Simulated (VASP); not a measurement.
# HW16 in VASP: settings compared

The runs below take HW16 through single point, with PBE+D3(BJ), optB86b-vdW, rev-vdW-DF2.

All numbers are computed with VASP 6.6.1; they aren't measurements. Logs are shortened: lines on timing, memory, paths and dates and some standing lists are left out, and cuts for length are marked.

**1. The slab as given**

The cell holds a slab with vacuum, 17 atoms: a = 6.320 Å, b = 5.473 Å, c = 23.203 Å, α = 90.00°, β = 90.00°, γ = 54.74°.

The cell was built by a generator and needn't be a form met in nature.

**2. Single point, PBE+D3(BJ)**

INCAR

```
SYSTEM = HW16
ALGO     = Fast           ! electronic algorithm
EDIFF    = 1E-7           ! SCF threshold, eV
ENCUT    = 400            ! plane-wave cutoff, eV
GGA      = PE             ! functional
ISIF     = 2              ! what is computed and relaxed
ISMEAR   = 1              ! smearing method
ISYM     = 0            
IVDW     = 12             ! dispersion correction
LASPH    = .TRUE.         ! aspherical terms in the spheres
LCHARG   = .FALSE.        ! write CHGCAR
LREAL    = Auto         
LWAVE    = .FALSE.        ! write WAVECAR
NELM     = 80             ! most SCF steps
PREC     = Accurate       ! precision mode
SIGMA    = 0.1            ! smearing width, eV
```

KPOINTS

```
k-points
0
G
  5 6 1
  0 0 0
```

POSCAR

```
HW16
1.0
    6.3200000000      0.0000000000      0.0000000000
    3.1600000000      4.4689148571      0.0000000000
    0.0000000000      0.0000000000     23.2033722856
W H
16 1
Direct
    0.7500000000      0.5000000000      0.1077000000
    0.2500000000      0.5000000000      0.1077000000
    0.7500000000      0.0000000000      0.1077000000
    0.2500000000      0.0000000000      0.1077000000
    0.0000000000      0.0000000000      0.2040000000
    0.5000000000      0.0000000000      0.2040000000
    0.0000000000      0.5000000000      0.2040000000
    0.5000000000      0.5000000000      0.2040000000
    0.7508000000      0.4989000000      0.3008000000
    0.2487000000      0.5030000000      0.3005000000
    0.7514000000      0.9971000000      0.3005000000
    0.2491000000      0.0012000000      0.3008000000
    0.0017000000      0.0005000000      0.3962000000
    0.5043000000      0.9961000000      0.3933000000
    0.9982000000      0.4999000000      0.3963000000
    0.4953000000      0.5044000000      0.3933000000
    0.9934000000      0.2540000000      0.4529000000
```

Potentials or basis: VASP PAW PBE potentials, release 64 (W_sv, H).

On the command line:

```
cat potpaw_PBE.64/W_sv/POTCAR potpaw_PBE.64/H/POTCAR > POTCAR
mpirun -np 4 vasp_std > vasp.out
```

OUTCAR:

```text
SYSTEM = HW16
   EDIFF = 1E-7
   ENCUT = 400
   GGA = PE
   ISIF = 2
   ISMEAR = 1
   ISYM = 0
   IVDW = 12
   LASPH = .TRUE.
   LREAL = Auto
   NELM = 80
   PREC = Accurate
 IVDW          = 12

 ion  position               nearest neighbor table
   1  0.750  0.500  0.108-   3 2.74   3 2.74   4 2.74   4 2.74   8 2.74   7 2.74   2 3.16   2 3.16
                             6 3.16   5 3.16
   2  0.250  0.500  0.108-   4 2.74   3 2.74   4 2.74   3 2.74   8 2.74   7 2.74   1 3.16   1 3.16
                             5 3.16   6 3.16
   3  0.750  0.000  0.108-   1 2.74   1 2.74   2 2.74   2 2.74   6 2.74   5 2.74   4 3.16   4 3.16
                             8 3.16   7 3.16
   4  0.250  0.000  0.108-   2 2.74   1 2.74   2 2.74   1 2.74   6 2.74   5 2.74   3 3.16   3 3.16
                             7 3.16   8 3.16
   5  0.000  0.000  0.204-   7 2.74   7 2.74   8 2.74   8 2.74   3 2.74   4 2.74  11 2.74  12 2.75
                            10 3.15   6 3.16   6 3.16   1 3.16   2 3.16   9 3.16
   6  0.500  0.000  0.204-   8 2.74   7 2.74   8 2.74   7 2.74   3 2.74   4 2.74  11 2.74  12 2.75
                             5 3.16   5 3.16   2 3.16   1 3.16   9 3.17  10 3.17
   7  0.000  0.500  0.204-   5 2.74   5 2.74   6 2.74   6 2.74   1 2.74   2 2.74  10 2.74   9 2.75
                            11 3.15   8 3.16   8 3.16   3 3.16   4 3.16  12 3.16
   8  0.500  0.500  0.204-   6 2.74   5 2.74   6 2.74   5 2.74   1 2.74   2 2.74  10 2.74   9 2.75
                             7 3.16   7 3.16   4 3.16   3 3.16  12 3.17  11 3.17
   9  0.751  0.499  0.301-  16 2.68  15 2.71  12 2.73  11 2.73  11 2.74   7 2.75  12 2.75   8 2.75
                            14 3.09  13 3.14  10 3.16  10 3.16   5 3.16   6 3.17
  10  0.249  0.503  0.300-  16 2.66  11 2.72  12 2.73  15 2.73   8 2.74   7 2.74  12 2.75  11 2.76
                            14 3.13  13 3.14   5 3.15   9 3.16   9 3.16   6 3.17
  11  0.751  0.997  0.300-  14 2.66  10 2.72   9 2.73  13 2.73   6 2.74   5 2.74   9 2.74  10 2.76
                            16 3.13  15 3.14   7 3.15  12 3.16  12 3.16   8 3.17
  12  0.249  0.001  0.301-  14 2.68  13 2.71   9 2.73  10 2.73  10 2.75   5 2.75   9 2.75   6 2.75
                            16 3.09  15 3.14  11 3.16  11 3.16   7 3.16   8 3.17
  13  0.002  0.001  0.396-  17 1.89  16 2.71  12 2.71  15 2.72  11 2.73  15 2.75  16 2.77   9 3.14
                            10 3.14  14 3.16  14 3.16
  14  0.504  0.996  0.393-  11 2.66  12 2.68  15 2.71  16 2.72  16 2.75  15 2.77   9 3.09  10 3.13
                            13 3.16  13 3.16
  15  0.998  0.500  0.396-  17 1.89  14 2.71   9 2.71  13 2.72  10 2.73  13 2.75  14 2.77  12 3.14
                            11 3.14  16 3.16  16 3.16
  16  0.495  0.504  0.393-  10 2.66   9 2.68  13 2.71  14 2.72  14 2.75  13 2.77  12 3.09  11 3.13
                            15 3.16  15 3.16
  17  0.993  0.254  0.453-  13 1.89  15 1.89

IMPORTANT INFORMATION: All symmetrisations will be switched off!
NOSYMM: (Re-)initialisation of all symmetry stuff for point group C_1.

----------------------------------------------------------------------------------------

                                     Primitive cell

  volume of cell :     655.3454

  direct lattice vectors                    reciprocal lattice vectors
     6.320000000  0.000000000  0.000000000     0.158227848 -0.111883984  0.000000000
     3.160000000  4.468914857  0.000000000     0.000000000  0.223767969  0.000000000
     0.000000000  0.000000000 23.203372286     0.000000000  0.000000000  0.043097184

  length of vectors
     6.320000000  5.473280552 23.203372286     0.193788745  0.223767969  0.043097184

  position of ions in fractional coordinates (direct lattice)
     0.750000000  0.500000000  0.107700000
     0.250000000  0.500000000  0.107700000
     0.750000000  0.000000000  0.107700000
     0.250000000  0.000000000  0.107700000
     0.000000000  0.000000000  0.204000000
     0.500000000  0.000000000  0.204000000
[... 9 lines left out ...]
     0.495300000  0.504400000  0.393300000
     0.993400000  0.254000000  0.452900000

  ion indices of the primitive-cell ions
   primitive index   ion index
                 1           1
                 2           2
                 3           3
                 4           4
                 5           5
                 6           6
[... 9 lines left out ...]
                16          16
                17          17

----------------------------------------------------------------------------------------

 KPOINTS: k-points

Automatic generation of k-mesh.
 Grid dimensions read from file:
 generate k-points for:    5    6    1

 Generating k-lattice:

  Cartesian coordinates                     Fractional coordinates (reciprocal lattice)
     0.031645570 -0.022376797  0.000000000     0.200000000 -0.000000000  0.000000000
     0.000000000  0.037294661  0.000000000     0.000000000  0.166666667  0.000000000
     0.000000000  0.000000000  0.043097184     0.000000000  0.000000000  1.000000000

  Length of vectors
     0.038757749  0.037294661  0.043097184

  Shift w.r.t. Gamma in fractional coordinates (k-lattice)
     0.000000000  0.000000000  0.000000000

 -----------------------------------------------------------------------------
|                                                                             |
|           W    W    AA    RRRRR   N    N  II  N    N   GGGG   !!!           |
|           W    W   A  A   R    R  NN   N  II  NN   N  G    G  !!!           |
|           W    W  A    A  R    R  N N  N  II  N N  N  G       !!!           |
|           W WW W  AAAAAA  RRRRR   N  N N  II  N  N N  G  GGG   !            |
|           WW  WW  A    A  R   R   N   NN  II  N   NN  G    G                |
|           W    W  A    A  R    R  N    N  II  N    N   GGGG   !!!           |
|                                                                             |
|     Your reciprocal lattice and k-lattice belong to different lattice       |
|     classes:                                                                |
|                                                                             |
|        The reciprocal lattice is base centered orthorhombic,                |
|        whereas your k-lattice is simple monoclinic.                         |
|                                                                             |
|     Results are often still useful ...                                      |
|                                                                             |
 -----------------------------------------------------------------------------

 WARNING: IBZKPT: internal override: KBLOWUP is changed to .FALSE.
      ... skipping the blow-up phase ...

 Subroutine IBZKPT returns following result:
 ===========================================

 Found     16 irreducible k-points:

 Following reciprocal coordinates:
            Coordinates               Weight
  0.000000  0.000000  0.000000      1.000000
  0.200000 -0.000000  0.000000      2.000000
  0.400000  0.000000  0.000000      2.000000
  0.000000  0.166667  0.000000      2.000000
  0.200000  0.166667  0.000000      2.000000
  0.400000  0.166667  0.000000      2.000000
[... 8 lines left out ...]
  0.200000  0.500000  0.000000      2.000000
  0.400000  0.500000  0.000000      2.000000
   k-points           NKPTS =     16   k-points in BZ     NKDIM =     16   number of bands    NBANDS=    136
   number of dos      NEDOS =    301   number of ions     NIONS =     17
   total plane-waves  NPLWV = 241920
   dimension x,y,z NGX =    42 NGY =   36 NGZ =  160
   dimension x,y,z NGXF=    84 NGYF=   72 NGZF=  320
   ions per type =              16   1
   NGX,Y,Z   is equivalent  to a cutoff of  11.05, 10.93, 11.46 a.u.
   NGXF,Y,Z  is equivalent  to a cutoff of  22.10, 21.87, 22.93 a.u.
 SYSTEM =  HW16
   PREC   = accura    normal or accurate (medium, high low for compatibility)
   ISTART =      0    job   : 0-new  1-cont  2-samecut
   ICHARG =      2    charge: 1-file 2-atom 10-const
   ISPIN  =      1    spin polarized calculation?
   LNONCOLLINEAR =      F non collinear calculations
   LSORBIT =      F    spin-orbit coupling
   LASPH  =      T    aspherical Exc in radial PAW
   ENCUT  =  400.0 eV  29.40 Ry    5.42 a.u.  10.31  8.93 37.84*2*pi/ulx,y,z
   NELM   =     80;   NELMIN=  2; NELMDL= -5     # of ELM steps
   EDIFF  = 0.1E-06   stopping-criterion for ELM
   LREAL  =      T    real-space projection
   EDIFFG = 0.1E-05   stopping-criterion for IOM
   NSW    =      0    number of steps for IOM
   IBRION =     -1    ionic relax: 0-MD 1-quasi-New 2-CG
   NFREE  =      0    steps in history (QN), initial steepest desc. (CG)
   ISIF   =      2    stress and relaxation
   ISYM   =      0    0-nonsym 1-usesym 2-fastsym
   POTIM  = 0.5000    time-step for ionic-motion
   TEBEG  =    0.0;   TEEND  =   0.0 temperature during run
   PSTRESS=    0.0 pullay stress
   NELECT =     225.0000    total number of electrons
   NUPDOWN=      -1.0000    fix difference up-down
   EMIN   =  10.00;   EMAX   =-10.00  energy-range for DOS
   EFERMI =   0.00;   METHOD = LEGACY
   ISMEAR =     1;   SIGMA  =   0.10  broadening in eV -4-tet -1-fermi 0-gaus
   EFERMI_NEDOS =   21; number of points for ismear=-14 and -15
   IALGO  =     68    algorithm
   IMIX   =      4    mixing-type and parameters
     AMIX     =   0.40;   BMIX     =  1.00
     AMIX_MAG =   1.60;   BMIX_MAG =  1.00
  volume/ion in A,a.u.               =      38.55       260.15
  Fermi-wavevector in a.u.,A,eV,Ry     =   1.146337  2.166263 17.879255  1.314088
  Thomas-Fermi vector in A             =   2.283022
   LORBIT       =      0    0 simple, 1 ext, 2 COOP (PROOUT), +10 PAW based schemes
   GGA     = PE    functional components
   LHFCALC =     F    Hartree Fock is set to
   AEXX    =    0.0000 exact exchange contribution
   IVDW    =    12    specifies the selected vdW correction
   LEPSILON=     F    determine dielectric tensor
   LRPA    =     F    only Hartree local field effects (RPA)
 non-spin polarized calculation
 RMM-DIIS sequential band-by-band and
 Methfessel and Paxton  Order N= 1 SIGMA  =   0.10
  energy-cutoff  :      400.00
  volume of cell :      655.35
 maximum number of plane-waves:     11945
 NGX is ok and might be reduce to    42
   NGX = 21   NGY = 17   NGZ = 75

 number of electron     225.0000000 magnetization

 Free energy of the ion-electron system (eV)
  ---------------------------------------------------
  ext. energy  EPLUGINS =         0.00000000
  ---------------------------------------------------
  free energy    TOTEN  =      -199.72457452 eV

  energy without entropy =     -199.71525056  energy(sigma->0) =     -199.72146653

 E-fermi :   1.5144     XC(G=0):  -6.2208

 val. band max:        1.5073309122   @ k =  -0.4000   0.3333   0.0000
 cond. band min:       1.5265189659   @ k =   0.0000   0.3333   0.0000
 fundamental gap:      0.0191880536
 Fermi energy:         1.5143989283

 k-point     1 :       0.0000    0.0000    0.0000
  band No.  band energies     occupation
      1     -72.6359      2.00000
      2     -72.5695      2.00000
      3     -72.5404      2.00000
      4     -72.5376      2.00000
      5     -72.5132      2.00000
      6     -72.4926      2.00000
[... 2021 lines left out ...]
    123       2.7892     -0.00000
    124       2.8649     -0.00000
 [bands above 124 left out]

------------------------ aborting loop because EDIFF is reached ----------------------------------------

 Edisp (eV)   -8.08705

 E8    (eV) :    -4.2723

  FORCE on cell =-STRESS in cart. coord.  units (eV):
  Direction    XX          YY          ZZ          XY          YZ          ZX
  --------------------------------------------------------------------------------------
  -------------------------------------------------------------------------------------
  Total     -19.15932   -12.45331    -4.06830    -0.74650    -0.00283    -0.01435
  in kB     -46.84038   -30.44564    -9.94611    -1.82502    -0.00693    -0.03509
  external pressure =      -29.08 kB  Pullay stress =        0.00 kB

 VOLUME and BASIS-vectors are now :
 -----------------------------------------------------------------------------
  energy-cutoff  :      400.00
  volume of cell :      655.35
      direct lattice vectors                 reciprocal lattice vectors
     6.320000000  0.000000000  0.000000000     0.158227848 -0.111883984  0.000000000
     3.160000000  4.468914857  0.000000000     0.000000000  0.223767969  0.000000000
     0.000000000  0.000000000 23.203372286     0.000000000  0.000000000  0.043097184

 POSITION                                       TOTAL-FORCE (eV/Angst)
 -----------------------------------------------------------------------------------
      6.32000      2.23446      2.49900         0.010682     -0.012205      0.461847
      3.16000      2.23446      2.49900         0.025254     -0.012093      0.486043
      4.74000      0.00000      2.49900        -0.025489      0.013699      0.479137
      1.58000      0.00000      2.49900        -0.009662      0.010054      0.459294
      0.00000      0.00000      4.73349         0.011584      0.011356     -0.519792
      3.16000      0.00000      4.73349         0.013401      0.005826     -0.477791
[... 9 lines left out ...]
      4.72420      2.25412      9.12589        -0.006095     -0.002116      0.037676
      7.08093      1.13510     10.50881        -0.002917     -0.001755      0.020423
 -----------------------------------------------------------------------------------
    total drift:                                0.000112     -0.000610     -0.007104

  FREE ENERGIE OF THE ION-ELECTRON SYSTEM (eV)
  ---------------------------------------------------
  free  energy   TOTEN  =      -207.8116207814 eV

  energy  without entropy=     -207.8022968169  energy(sigma->0) =     -207.80851279
```

Wall time 22 min (4 MPI ranks of Intel Xeon Platinum 8259CL at 2.50GHz (Skylake/Cascade Lake), shared host); peak memory 0.35 GiB.

What came out:

- Free energy: -207.8116 eV
- Largest force: 0.520 eV/Å
- Band gap on the k mesh: none (metal or under the smearing width)
- Dispersion energy per atom: -0.476 eV

Forces in eV/Å, atoms in the order of the input:
```
W    0.011 -0.012  0.462
W    0.025 -0.012  0.486
W   -0.025  0.014  0.479
W   -0.010  0.010  0.459
W    0.012  0.011 -0.520
W    0.013  0.006 -0.478
W   -0.013 -0.013 -0.520
W   -0.013 -0.003 -0.481
W    0.009  0.001 -0.013
W   -0.012 -0.005  0.011
W   -0.002 -0.004  0.010
W    0.009  0.010 -0.014
W   -0.005 -0.007  0.030
W    0.002  0.005  0.027
W    0.007  0.005  0.004
W   -0.006 -0.002  0.038
H   -0.003 -0.002  0.020
```

Levels at points of the mesh, in eV from the Fermi level:
```tsv
k point	band 109	band 110	band 111	band 112	band 113	band 114	band 115	band 116	band 117	band 118
(0.00, 0.00, 0.00)	0.64	0.68	0.71	0.75	0.76	0.85	1.12	1.13	1.67	1.70
(0.00, 0.50, 0.00)	-0.79	-0.79	-0.75	-0.69	-0.59	-0.55	-0.34	-0.34	0.08	0.13
```

**3. Single point, optB86b-vdW**

INCAR

```
SYSTEM = HW16
AGGAC    = 0.0          
ALGO     = Fast           ! electronic algorithm
EDIFF    = 1E-7           ! SCF threshold, eV
ENCUT    = 400            ! plane-wave cutoff, eV
GGA      = MK             ! functional
ISIF     = 2              ! what is computed and relaxed
ISMEAR   = 1              ! smearing method
ISYM     = 0            
LASPH    = .TRUE.         ! aspherical terms in the spheres
LCHARG   = .FALSE.        ! write CHGCAR
LREAL    = Auto         
LUSE_VDW = .TRUE.       
LWAVE    = .FALSE.        ! write WAVECAR
NELM     = 80             ! most SCF steps
PARAM1   = 0.1234       
PARAM2   = 1.0          
PREC     = Accurate       ! precision mode
SIGMA    = 0.1            ! smearing width, eV
```

KPOINTS is that of step 2.

POSCAR is that of step 2.

Potentials or basis: VASP PAW PBE potentials, release 64 (W_sv, H).

On the command line:

```
cat potpaw_PBE.64/W_sv/POTCAR potpaw_PBE.64/H/POTCAR > POTCAR
mpirun -np 4 vasp_std > vasp.out
```

Wall time 26 min (4 MPI ranks of Intel Xeon Platinum 8259CL at 2.50GHz (Skylake/Cascade Lake), shared host); peak memory 0.66 GiB.

The run converged. Its results:

* Free energy: -152.8821 eV
* Largest force: 0.581 eV/Å
* Band gap on the k mesh: none (metal or under the smearing width)

Forces on the atoms (eV/Å):
```
W    0.016 -0.012  0.478
W    0.028 -0.014  0.496
W   -0.028  0.016  0.489
W   -0.015  0.010  0.476
W    0.009  0.010 -0.581
W    0.017  0.004 -0.541
W   -0.010 -0.011 -0.581
W   -0.016 -0.001 -0.545
W    0.008 -0.004  0.052
W   -0.013  0.002  0.074
W   -0.001 -0.012  0.073
W    0.010  0.014  0.051
W   -0.013 -0.029 -0.009
W    0.003 -0.004  0.003
W    0.016  0.026 -0.033
W   -0.008  0.008  0.013
H   -0.003 -0.002  0.083
```

Levels at points of the mesh, in eV from the Fermi level:
```
           k point  band 111  band 112  band 113  band 114  band 115  band 116
(0.00, 0.00, 0.00)      0.72      0.78      0.79      0.83      1.11      1.12
(0.00, 0.50, 0.00)     -0.76     -0.70     -0.60     -0.56     -0.35     -0.35
```

Caveat: the PAW data sets were made with another functional, which shifts forces and pressure a little.

**4. Single point, rev-vdW-DF2**

Changes to INCAR since step 3:

```diff
@@ -16,4 +16,5 @@
 PARAM1   = 0.1234       
-PARAM2   = 1.0          
+PARAM2   = 0.711357     
 PREC     = Accurate       ! precision mode
 SIGMA    = 0.1            ! smearing width, eV
+ZAB_VDW  = -1.8867
```

KPOINTS is that of step 3.

POSCAR is that of step 3.

On the command line:

```
cat potpaw_PBE.64/W_sv/POTCAR potpaw_PBE.64/H/POTCAR > POTCAR
mpirun -np 4 vasp_std > vasp.out
```

It took 20 min on 4 MPI ranks of Intel Xeon Platinum 8259CL at 2.50GHz (Skylake/Cascade Lake), shared host; peak memory 0.66 GiB.

It converged, with:

| Quantity | Value |
| --- | --- |
| Free energy | -156.6823 eV |
| Largest force | 0.577 eV/Å |
| Band gap on the k mesh | none (metal or under the smearing width) |

Forces on the atoms (eV/Å):
```
W    0.016 -0.012  0.465
W    0.028 -0.015  0.482
W   -0.028  0.017  0.475
W   -0.015  0.009  0.463
W    0.009  0.009 -0.577
W    0.017  0.003 -0.538
W   -0.010 -0.011 -0.577
W   -0.017  0.000 -0.542
W    0.007 -0.005  0.050
W   -0.013  0.002  0.071
W    0.000 -0.012  0.070
W    0.011  0.015  0.049
W   -0.012 -0.028  0.010
W    0.004 -0.006  0.013
W    0.015  0.025 -0.014
W   -0.009  0.010  0.023
H   -0.002 -0.002  0.078
```

Levels at points of the mesh, in eV from the Fermi level:
| k point | band 111 | band 112 | band 113 | band 114 | band 115 | band 116 |
| --- | --- | --- | --- | --- | --- | --- |
| (0.00, 0.00, 0.00) | 0.73 | 0.79 | 0.80 | 0.83 | 1.11 | 1.11 |
| (0.00, 0.50, 0.00) | -0.76 | -0.70 | -0.60 | -0.56 | -0.36 | -0.35 |

Caveat: the PAW data sets were made with another functional, which shifts forces and pressure a little.

**5. The runs side by side**

| level | gap on the mesh (eV) | largest force (eV/Å) |
| --- | --- | --- |
| PBE+D3(BJ) | none | 0.52 |
| optB86b-vdW | none | 0.58 |
| rev-vdW-DF2 | none | 0.58 |

Alike in all rows: task single point; potentials or basis VASP PAW PBE potentials, release 64 (W_sv, H); no spin polarisation; cell as given; k mesh 5 × 6 × 1; cutoff (eV) 400; smearing methfessel-paxton 0.1 eV.

Every run on the cell as given and a fine mesh finds a metal.

Caveats: the PAW data sets were made with another functional, which shifts forces and pressure a little (some runs).

Absolute energies hang on the potentials; compare differences alone.
